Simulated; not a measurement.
HfOS as a Janus 2H monolayer at its r2SCAN geometry, run in a plane-wave code at 3 levels of theory. Note: simulated data, non-magnetic, for a generated structure that need not be the stable one.

The r2SCANh input:
```yaml
crystal:
  lattice:
    - [3.2983429785, 0.0, 0.0]
    - [-1.6491714893, 2.8564488098, 0.0]
    - [0.0, 0.0, 30.3042389584]
  atoms:
    - { symbol: Hf, position: [0.3333333333, 0.6666666667, 0.3048180562] }
    - { symbol: O, position: [0.6666666667, 0.3333333333, 0.3373401211] }
    - { symbol: S, position: [0.6666666667, 0.3333333333, 0.248806286] }
  periodic: [true, true, false]
kpoints:
  mp_grid: { grid: [6, 6, 1] }
  band_path:
    path:
      - [0.0, 0.0, 0.0]
      - [0.5, 0.0, 0.0]
      - [0.3333333333, 0.3333333333, 0.0]
      - [0.0, 0.4166666667, 0.0]
    npoints: 1
hamiltonian:
  xc: r2scanh
scf:
  occupations: { method: fixed }
  n_extra_bands: 4
output:
  forces: true
  stress: true
  eigenvalues: true
```

Main results, then, where recorded, the levels near the gap in eV from the Fermi energy (columns number the bands from 0), one row a point of the path (Γ, M, K, Γ–M (0.83)):
```
Crystal: 3 atoms, lattice volume = 285.513 Å³
Symmetry: 6 space group operations
Space group: P3m1 (ITA 156)
```
```
Basis set: ecut = 500 eV, 7167 PW (Γ)
k-points: 7 of 36 (time reversal used)
Exchange kernel: α = 0.1000, full range, Wigner–Seitz truncation, v(0) = 15841.8862 eV·Å³, q-mesh 6×6×1
hybrid outer 1: dexx = +1.202e-3 eV, tail = 1.54e-5 eV
hybrid outer 2: dexx = +2.244e-8 eV, tail = 2.53e-9 eV, Δε = 9.27e-4 eV, ΔF = 1.51e-3 eV/Å
hybrid SCF converged: 2 outer / 15 inner (+6 warm-up)
Free energy (F): -17209.431118 eV
Fermi energy:    -7.087581 eV
--- Forces (eV/Å), atoms counted from 1 ---
  atom   1  Hf      0.00000      0.00000    -0.01550
  atom   2  O       0.00000      0.00000    -0.10093
  atom   3  S       0.00000      0.00000      0.11646
--- 2D stress c σ (N/m, compression-positive) ---
       -0.147215       0.000000       0.000000
        0.000000      -0.147215       0.000000
        0.000000       0.000000       0.000000
  P = ½ c Tr σ = -0.1472 N/m
```
```tsv
band_14	band_15	band_16	band_17	band_18	band_19	band_20	band_21
-4.849	-4.849	-1.401	0.000	0.000	3.863	5.344	5.724
-4.416	-4.107	-3.874	-0.708	-0.657	2.137	5.896	6.339
-4.764	-4.062	-3.301	-2.406	-0.787	2.336	5.016	6.766
-4.425	-4.186	-3.640	-0.737	-0.652	2.140	5.745	6.398
```

r2SCANh gives an indirect gap of 2.14 eV, from Γ to M; the least direct gap is 2.79 eV at Γ–M (0.83 of the way from Γ).

Task: In the first input these blocks are replaced (the band path and keys that only write files left aside):
```yaml
hamiltonian:
  xc: hse06
```
What comes out?

Result:
```
Basis set: ecut = 420 eV, 5693 PW (Γ)
k-points: 7 of 36 (time reversal used)
Exchange kernel: α = 0.2500, screened, ω = 0.2079 Å⁻¹, Wigner–Seitz truncation, v(0) = 1045.2331 eV·Å³, q-mesh 6×6×1
hybrid outer 1: dexx = +1.898e-2 eV, tail = 8.92e-4 eV
hybrid outer 2: dexx = +2.753e-6 eV, tail = 1.40e-7 eV, Δε = 5.50e-3 eV, ΔF = 1.72e-2 eV/Å
hybrid outer 3: dexx = +2.028e-9 eV, tail = 1.43e-9 eV, Δε = 1.31e-4 eV, ΔF = 4.75e-4 eV/Å
hybrid SCF converged: 3 outer / 19 inner (+5 warm-up)
Free energy (F): -17195.150103 eV
Fermi energy:    -7.050141 eV
--- Forces (eV/Å), atoms counted from 1 ---
  atom   1  Hf      0.00000      0.00000      0.01822
  atom   2  O       0.00000      0.00000    -0.11015
  atom   3  S       0.00000      0.00000      0.09191
--- 2D stress c σ (N/m, compression-positive) ---
        0.105747       0.000000       0.000000
        0.000000       0.105747       0.000000
        0.000000       0.000000       0.000000
  P = ½ c Tr σ = 0.1057 N/m
```
```tsv
band_14	band_15	band_16	band_17	band_18	band_19	band_20	band_21
-5.084	-5.084	-1.528	0.000	0.000	3.759	5.240	5.789
-4.634	-4.352	-4.043	-0.809	-0.687	2.059	5.962	6.339
-5.016	-4.321	-3.449	-2.525	-0.892	2.311	5.070	6.812
-4.644	-4.435	-3.802	-0.840	-0.680	2.068	5.768	6.524
```
HSE06 gives an indirect gap of 2.06 eV, from Γ to M; the least direct gap is 2.75 eV at M. The mean stress, +0.1 N/m, is small, and the program warns that its thresholds are loose for a hybrid's stress.

Task: In the first input these blocks are replaced (the band path and keys that only write files left aside):
```yaml
hamiltonian:
  xc: pbe0
```
What comes out?

Result:
```
Basis set: ecut = 420 eV, 5693 PW (Γ)
k-points: 7 of 36 (time reversal used)
Exchange kernel: α = 0.2500, full range, Wigner–Seitz truncation, v(0) = 15841.8862 eV·Å³, q-mesh 6×6×1
hybrid outer 1: dexx = +2.667e-2 eV, tail = 9.77e-4 eV
hybrid outer 2: dexx = +3.943e-6 eV, tail = 2.84e-7 eV, Δε = 5.67e-3 eV, ΔF = 2.35e-2 eV/Å
hybrid outer 3: dexx = +4.178e-9 eV, tail = 4.92e-10 eV, Δε = 1.31e-4 eV, ΔF = 1.88e-4 eV/Å
hybrid SCF converged: 3 outer / 20 inner (+5 warm-up)
Free energy (F): -17193.118129 eV
Fermi energy:    -7.420120 eV
--- Forces (eV/Å), atoms counted from 1 ---
  atom   1  Hf      0.00000      0.00000    -0.00299
  atom   2  O       0.00000      0.00000    -0.10059
  atom   3  S       0.00000      0.00000      0.10357
--- 2D stress c σ (N/m, compression-positive) ---
        0.145020       0.000000       0.000000
        0.000000       0.145020       0.000000
        0.000000       0.000000       0.000000
  P = ½ c Tr σ = 0.1450 N/m
```
```tsv
band_14	band_15	band_16	band_17	band_18	band_19	band_20	band_21
-5.125	-5.125	-1.560	0.000	0.000	4.474	5.969	6.531
-4.675	-4.393	-4.089	-0.833	-0.688	2.775	6.711	7.081
-5.060	-4.361	-3.496	-2.561	-0.918	3.043	5.818	7.559
-4.685	-4.477	-3.846	-0.864	-0.682	2.785	6.512	7.272
```
The PBE0 gap is indirect, 2.77 eV (Γ to M), below the direct gap of 3.46 eV at M. The mean stress, +0.1 N/m, is small, and the program warns that its thresholds are loose for a hybrid's stress.

Totals of different functionals can't be compared.

The runs are scalar-relativistic, without spin-orbit coupling.

The meshes of the hybrids are coarse, so their gaps aren't converged to the digits shown.
